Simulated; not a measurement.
# Two states of VF$_{2}$

```
CELL_PARAMETERS angstrom
4.93336 0.00000 0.00000
0.00000 4.93336 0.00000
0.00000 0.00000 3.24295
ATOMIC_POSITIONS crystal
V 0.00000 0.00000 0.00000
V 0.50000 0.50000 0.50000
F 0.30400 0.30400 0.00000
F 0.69600 0.69600 0.00000
F 0.80400 0.19600 0.50000
F 0.19600 0.80400 0.50000
```

Method: LDA, with U_eff = 2.45 eV on V d (all-electron-ortho-atomic projectors); PAW, plane waves to 420 eV, 5×5×7 Γ-centred mesh, fermi-dirac occupations (width 0.0245 eV), atoms fixed.

State A: V1 up, V2 down (collinear spin). State B: V1 up, V2 up (collinear spin).

Question: Compare the two self-consistent states.

Answer: State B is lower by 1.6 meV an atom at zero smearing.

```
state  free energy (meV/atom)  largest moment in a small sphere (μB)  net moment (μB/cell)  gap on mesh (eV)  pressure (GPa)  largest force (eV/Å)
    A                     1.6                                   2.27                  0.00              2.16           -10.0                  0.17
    B                     0.0                                   2.29                  6.00              1.41           -10.0                  0.16
```

Origin: a known structure type with other elements, at an estimated volume, so it need not be a known compound. Caveats: an odd or shifted mesh can miss the band edges, so this level's true gap may be smaller.

Run times: two timed runs behind this (inputs of 6 atoms) took 61 s of wall time each, on one thread (processor not recorded). The program was a development build.
